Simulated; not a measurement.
**What a trial cell of Li₂B₃ relaxes into**

All numbers below come from an electronic-structure code, DFT PBE, scalar-relativistic, plane waves, PAW. Cutoff 420 eV, Gaussian smearing, Γ-centred meshes. Cell and atoms relax first on a coarse mesh, the cell is then made exact in the group found at 0.06 to 0.08 Å, and last on a converged mesh; the steps can't lower the symmetry of their start. No spin polarisation.

The guess for Li₂B₃ was made by a generator: random cell by space group and Wyckoff sites (P6/mmm, No. 191). Lengths were set from tabulated atomic sizes, so they are only a guess.

```xyz
5
Lattice="3.2137 0.0000 0.0000 -1.6069 2.7832 0.0000 0.0000 0.0000 5.5841" Properties=species:S:1:pos:R:3 pbc="T T T"
Li    0.0000    0.0000    1.7094
Li    0.0000    0.0000    3.8747
B     1.6069    0.0000    2.7921
B    -0.8034    1.3916    2.7921
B     0.8034    1.3916    2.7921
```

The zero of energy is the elements' standard structures at the same level; no fitted shifts are applied.

Q: Which structure results?

A: The symmetry stays P6/mmm (No. 191). The volume per atom grows by 32.8 %, from 10.0 to 13.3 Å³. The shortest distance goes from 1.61 Å (B–B) to 1.72 Å (B–B). Conventional cell: a = 3.444 Å, c = 6.460 Å. Li is surrounded by 6 B at 2.27 Å; B has 4 B at 1.72 Å and 4 Li at 2.27 Å.

```
Li B
1.0
     3.44375    0.00000    0.00000
    -1.72188    2.98238    0.00000
     0.00000    0.00000    6.45969
Li B
2 3
Direct
  0.00000 0.00000 0.27016
  0.00000 0.00000 0.72984
  0.50000 0.00000 0.50000
  0.00000 0.50000 0.50000
  0.50000 0.50000 0.50000
```

Q: How does it come out in energy, and is it a metal?

A: The energy over the elements is +0.11 eV/atom. The gap on the 12×12×6 mesh of the 5-atom cell is 0 eV (a metal).

It can't be a ground state, since the elements alone are lower.

The last run used Gaussian smearing of 0.10 eV. No dispersion correction is applied, so the spacing and binding between layers, chains or molecules are poorly described. The cell is a metal run without spin; a magnetic state may lie lower. A structure relaxed within its symmetry needn't be a true minimum. Another cell of the same search, in C2/m, lies 189 meV/atom lower, so this cell isn't the stable form at this level.

Cost: 3 of the runs behind this (PBE cell relaxation; inputs of 5 to 10 atoms) needed 5.4 s to 4.8 min of wall time each, on one thread of Arm Neoverse V1. Launch command: `dft run input.yaml --threads 1 --pin off --max-ram 2560MiB --backend cpu --events-out ev --progress --plain --runs-dir out`. The hosts were shared, and the program was a development build.
